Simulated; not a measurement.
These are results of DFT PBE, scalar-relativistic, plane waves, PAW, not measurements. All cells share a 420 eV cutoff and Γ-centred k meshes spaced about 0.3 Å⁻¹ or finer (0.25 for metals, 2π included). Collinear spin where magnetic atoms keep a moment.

All energies are static (0 K, no zero-point motion).

Two relaxed structures of CrB3P4:

1. (ferromagnetic moments up to 2.1 μB)

```cif
data_structure
_symmetry_space_group_name_H-M 'P-43m'
_symmetry_Int_Tables_number 215
_cell_length_a 4.7709
_cell_length_b 4.7709
_cell_length_c 4.7709
_cell_angle_alpha 90.000
_cell_angle_beta 90.000
_cell_angle_gamma 90.000
_cell_volume 108.59
loop_
_atom_site_label
_atom_site_type_symbol
_atom_site_symmetry_multiplicity
_atom_site_Wyckoff_symbol
_atom_site_fract_x
_atom_site_fract_y
_atom_site_fract_z
_atom_site_occupancy
Cr1 Cr 1 a 0.00000 0.00000 0.00000 1
B1 B 3 c 0.00000 0.50000 0.50000 1
P1 P 4 e 0.26752 0.73248 0.73248 1
```

2. (ferromagnetic moments up to 2.2 μB)

```cif
data_structure
_symmetry_space_group_name_H-M 'I4/mmm'
_symmetry_Int_Tables_number 139
_cell_length_a 4.5670
_cell_length_b 4.5670
_cell_length_c 8.8842
_cell_angle_alpha 90.000
_cell_angle_beta 90.000
_cell_angle_gamma 90.000
_cell_volume 185.30
loop_
_atom_site_label
_atom_site_type_symbol
_atom_site_symmetry_multiplicity
_atom_site_Wyckoff_symbol
_atom_site_fract_x
_atom_site_fract_y
_atom_site_fract_z
_atom_site_occupancy
Cr1 Cr 2 a 0.00000 0.00000 0.00000 1
B1 B 4 d 0.00000 0.50000 0.25000 1
B2 B 2 b 0.50000 0.50000 0.00000 1
P1 P 4 c 0.50000 0.00000 0.00000 1
P2 P 4 e 0.00000 0.00000 0.27476 1
```

Problem. Which form is favoured at zero pressure, and by what margin per atom?

Solution. Cell 1 is lower, by 0.63 eV/atom. Cell 1 has Cr and B ordered on zinc blende sites, space group P-43m (No. 215), 13.6 Å³/atom and no gap on its mesh; cell 2 has Cr and B ordered on rock salt sites, space group I4/mmm (No. 139), 11.6 Å³/atom and no gap. Counting P atoms around B and Cr (those within 1.25 times the shortest such distance or 1.15 times the sum of covalent radii; a plus sign parts nearer from farther groups; a slash parts the counts of unlike sites), cell 1 has Cr 4, B 4 and cell 2 has Cr 6, B 2+4/6. The lower one is the more open, so pressure narrows the difference. In cell 1, Cr has 4 P at 2.21 Å; B is surrounded by 4 P at 2.02 Å; P is surrounded by 3 B at 2.02 Å and 1 Cr at 2.21 Å. In cell 2, around Cr lie 4 P at 2.28 Å and 2 P at 2.44 Å; B on a site of symmetry -4m2 has 6 P at 2.22–2.29 Å; P on a site of symmetry mmm is surrounded by 4 B at 2.22–2.28 Å and 2 Cr at 2.28 Å; 2 more sites not described. Both come from trial cells of a structure search.

Another magnetic order may lie lower. With atoms moved at random, cell 1 came back. Cell 2 had no clear such test and can be a saddle point.

Wall times, where recorded: PBE cell relaxation (2 runs, 8 atoms), 33 s to 2 min each on one thread; PBE phonon run, 4.2 min on 3 threads. They ran on Intel Xeon Platinum 8488C (Sapphire Rapids). Launch command of the longest: `dft run input.yaml --threads 3 --pin off --max-ram 7680MiB --backend cpu --events-out ev --progress --plain --runs-dir out`. The times give a sense of scale, and aren't a controlled comparison. The hosts were shared, and the program was a development build.
